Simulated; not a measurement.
Level of theory: DFT PBE, scalar-relativistic, plane waves, PAW. All cells share a 420 eV cutoff and Γ-centred k meshes spaced at most about 0.3 Å⁻¹ (about 0.25 or finer for metals, 2π included). No spin polarisation.

Each guess is relaxed in cell and atoms at zero pressure, on a coarse mesh first where it starts far from rest and then on a converged one. The steps can't lower the symmetry of the start, but it can rise. Energies are static (0 K, no zero-point motion).

Two unrelaxed guesses for La₃N:

A.

```
CELL_PARAMETERS angstrom
7.31571 0.00000 0.00000
-3.65785 6.33559 0.00000
0.00000 0.00000 5.93891
ATOMIC_POSITIONS crystal
La 0.82898 0.65795 0.25000
La 0.82898 0.17102 0.25000
La 0.34205 0.17102 0.25000
La 0.17102 0.34205 0.75000
La 0.65795 0.82898 0.75000
La 0.17102 0.82898 0.75000
N 0.33333 0.66667 0.25000
N 0.66667 0.33333 0.75000
```

B.

```
CELL_PARAMETERS angstrom
4.70981 0.00000 0.00000
0.00000 4.70981 0.00000
0.00000 0.00000 4.70981
ATOMIC_POSITIONS crystal
La 0.00000 0.50000 0.50000
La 0.50000 0.00000 0.50000
La 0.50000 0.50000 0.00000
N 0.00000 0.00000 0.00000
```

Question: Do they relax into the same structure? If not, which is lower?

Answer: No. A ends lower, by 0.72 eV/atom. A: P6_3/mmc at 34.4 Å³/atom → P6_3/mmc at 34.6 Å³/atom; B: Pm-3m at 26.1 Å³/atom → Pm-3m (Cu3Au (L1_2) type) at 23.5 Å³/atom. Counting La atoms around N (those within 1.25 times the shortest such distance or 1.15 times the sum of covalent radii), the end of A has N 6 and the end of B has N 12. End of A. Conventional cell: a = 9.805 Å, c = 3.322 Å. Around La lie 2 N at 2.51 Å, 4 La at 3.27–3.32 Å and 4 La at 4.12 Å; N is surrounded by 6 La at 2.51 Å. End of B. Conventional cell: a = 4.547 Å. La is surrounded by 4 N at 3.22 Å, 8 La at 3.22 Å and 6 La at 4.55 Å; around N lie 12 La at 3.22 Å.

Ends held by symmetry can be saddle points. Neither end is the lowest form computed: that has space group P4mm (No. 99) and lies 4 meV/atom below the better end. Some types were kept out of the candidates beforehand, so the set may lack a known form.
